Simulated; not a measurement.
This is a relaxation of cell and atoms with a PAW code on an ordered 8-atom cell of AlBSb2 on the zincblende lattice (Cm); the level of theory is r2SCAN. The starting cell comes from a relaxation with PBE.

```yaml
crystal:
  lattice:
    - [6.6793720288, -2.0124457802, 0.0236283288]
    - [6.6793720288, 2.0124457802, 0.0236283288]
    - [-1.1901290939, 0.0, 7.0700448455]
  atoms:
    - { symbol: B, position: [-0.0035377676, -0.0035377676, -0.0212677255] }
    - { symbol: Al, position: [0.5039085815, 0.5039085815, 0.5013755908] }
    - { symbol: B, position: [0.2550782839, 0.2550782839, 0.7673618288] }
    - { symbol: Al, position: [0.7461248445, 0.7461248445, 0.2459817138] }
    - { symbol: Sb, position: [0.5450018261, 0.5450018261, 0.1464465192] }
    - { symbol: Sb, position: [0.0789933172, 0.0789933172, 0.7175272486] }
    - { symbol: Sb, position: [0.8208830924, 0.8208830924, 0.9186486479] }
    - { symbol: Sb, position: [0.303547822, 0.303547822, 0.4739261764] }
kpoints:
  mp_grid: { grid: [6, 6, 4] }
hamiltonian:
  xc: r2scan
scf:
  occupations: { method: fermi_dirac, width: 0.02 }
relax:
  f_tol: 0.005
  cell: {}
```

The trajectory has 6 recorded frames, each with positions in Å and forces in eV/Å. Some frames, the last among them, repeat a geometry solved again on a basis re-selected at its cell; pressure is positive in compression.

Step 1: energy 0.0 meV/atom from step 1, largest force component 0.102 eV/Å, pressure -1.16 GPa
```xyz
8
Lattice="6.6794 -2.0124 0.0236 6.6794 2.0124 0.0236 -1.1901 0.0000 7.0700" Properties=species:S:1:pos:R:3:forces:R:3 pbc="T T T"
B    -0.0219    0.0000   -0.1505   -0.0099    0.0000   -0.0285
Al    6.1349    0.0000    3.5686   -0.0178    0.0000    0.0375
B     2.4943    0.0000    5.4373   -0.0020    0.0000   -0.0303
Al    9.6745    0.0000    1.7744   -0.0146    0.0000    0.0306
Sb    7.1063    0.0000    1.0611    0.0612    0.0000    0.1020
Sb    0.2013    0.0000    5.0767   -0.0482    0.0000   -0.0878
Sb    9.8727    0.0000    6.5337   -0.0212    0.0000    0.0708
Sb    3.4910    0.0000    3.3650    0.0525    0.0000   -0.0944
```

Step 2: energy -0.2 meV/atom from step 1, largest force component 0.213 eV/Å, pressure +0.96 GPa
```xyz
8
Lattice="6.6229 -1.9931 0.0237 6.6229 1.9931 0.0237 -1.1798 0.0000 7.0014" Properties=species:S:1:pos:R:3:forces:R:3 pbc="T T T"
B    -0.0199    0.0000   -0.1441    0.0135    0.0000    0.0484
Al    6.0760    0.0000    3.5354    0.0076    0.0000   -0.0082
B     2.4720    0.0000    5.3736    0.0065    0.0000    0.0466
Al    9.5943    0.0000    1.7572    0.0030    0.0000   -0.0052
Sb    7.0579    0.0000    1.0773   -0.0803    0.0000   -0.2135
Sb    0.1906    0.0000    5.0114    0.0575    0.0000    0.1504
Sb    9.7822    0.0000    6.4847    0.0536    0.0000   -0.1681
Sb    3.4715    0.0000    3.3136   -0.0613    0.0000    0.1495
```

Step 3: energy -1.6 meV/atom from step 1, largest force component 0.057 eV/Å, pressure +0.06 GPa
```xyz
8
Lattice="6.6487 -2.0039 0.0216 6.6487 2.0039 0.0216 -1.1866 0.0000 7.0157" Properties=species:S:1:pos:R:3:forces:R:3 pbc="T T T"
B    -0.0230    0.0000   -0.1461    0.0003    0.0000   -0.0234
Al    6.1038    0.0000    3.5419    0.0070    0.0000   -0.0077
B     2.4805    0.0000    5.3931    0.0000    0.0000   -0.0237
Al    9.6289    0.0000    1.7582    0.0110    0.0000   -0.0037
Sb    7.0777    0.0000    1.0558   -0.0051    0.0000    0.0538
Sb    0.1960    0.0000    5.0340   -0.0015    0.0000   -0.0309
Sb    9.8230    0.0000    6.4809   -0.0002    0.0000    0.0565
Sb    3.4801    0.0000    3.3317   -0.0117    0.0000   -0.0211
```

Step 4: energy -1.6 meV/atom from step 1, largest force component 0.011 eV/Å, pressure +0.01 GPa
```xyz
8
Lattice="6.6483 -2.0017 0.0212 6.6483 2.0017 0.0212 -1.1870 0.0000 7.0287" Properties=species:S:1:pos:R:3:forces:R:3 pbc="T T T"
B    -0.0214    0.0000   -0.1481    0.0011    0.0000    0.0017
Al    6.1018    0.0000    3.5471    0.0003    0.0000   -0.0093
B     2.4805    0.0000    5.4004   -0.0042    0.0000    0.0011
Al    9.6294    0.0000    1.7612   -0.0032    0.0000   -0.0111
Sb    7.0773    0.0000    1.0611    0.0012    0.0000    0.0077
Sb    0.1949    0.0000    5.0410    0.0030    0.0000    0.0004
Sb    9.8220    0.0000    6.4956   -0.0023    0.0000    0.0067
Sb    3.4778    0.0000    3.3369    0.0041    0.0000    0.0030
```

Step 5: energy -1.6 meV/atom from step 1, largest force component 0.001 eV/Å, pressure 0.00 GPa
```xyz
8
Lattice="6.6482 -2.0022 0.0222 6.6482 2.0022 0.0222 -1.1859 0.0000 7.0275" Properties=species:S:1:pos:R:3:forces:R:3 pbc="T T T"
B    -0.0214    0.0000   -0.1476    0.0003    0.0000   -0.0002
Al    6.1025    0.0000    3.5472   -0.0003    0.0000   -0.0005
B     2.4811    0.0000    5.4002    0.0003    0.0000    0.0005
Al    9.6291    0.0000    1.7620   -0.0003    0.0000    0.0004
Sb    7.0774    0.0000    1.0624   -0.0001    0.0000   -0.0001
Sb    0.1958    0.0000    5.0401    0.0000    0.0000    0.0001
Sb    9.8228    0.0000    6.4965   -0.0001    0.0000   -0.0003
Sb    3.4787    0.0000    3.3367    0.0002    0.0000    0.0001
```

Step 6: energy -1.6 meV/atom from step 1, largest force component 0.001 eV/Å, pressure 0.00 GPa
```xyz
8
Lattice="6.6482 -2.0022 0.0222 6.6482 2.0022 0.0222 -1.1859 0.0000 7.0275" Properties=species:S:1:pos:R:3:forces:R:3 pbc="T T T"
B    -0.0214    0.0000   -0.1476    0.0003    0.0000   -0.0002
Al    6.1025    0.0000    3.5472   -0.0003    0.0000   -0.0005
B     2.4811    0.0000    5.4002    0.0003    0.0000    0.0005
Al    9.6291    0.0000    1.7620   -0.0003    0.0000    0.0004
Sb    7.0774    0.0000    1.0624   -0.0001    0.0000   -0.0001
Sb    0.1958    0.0000    5.0401    0.0000    0.0000    0.0001
Sb    9.8228    0.0000    6.4965   -0.0001    0.0000   -0.0003
Sb    3.4787    0.0000    3.3367    0.0002    0.0000    0.0001
```

In 5 steps the volume changed by -1.6 %; between the first SCF and the last, each on a basis chosen for its cell, the energy fell by 1.6 meV an atom. At the end: it is monoclinic, Cm (No. 8); a = 13.296 Å, b = 4.004 Å, c = 7.127 Å, β = 99.4° in the conventional setting, 23.40 Å³ an atom. Around B lie 4 Sb at 2.31–2.37 Å; around Al lie 4 Sb at 2.62–2.67 Å; around B lie 4 Sb at 2.29–2.38 Å; around Al lie 4 Sb at 2.61–2.68 Å; around Sb lie 2 B at 2.37 Å and 2 Al at 2.65–2.67 Å; around Sb lie 2 B at 2.31 Å and 2 Al at 2.62 Å; around Sb lie 3 B at 2.31–2.38 Å and 1 Al at 2.68 Å; around Sb lie 1 B at 2.29 Å and 3 Al at 2.61–2.63 Å.

Run as `dft run input.yaml --threads 4 --pin off --max-ram 6451MiB --backend cpu --events-out ev --progress --plain --runs-dir out`. It took 110 s on 4 threads of Arm Neoverse V1 (shared host), load about 0.5 per core; peak host memory 1.2 GiB.

Spin-unpolarised throughout. Whether this structure exists isn't addressed.
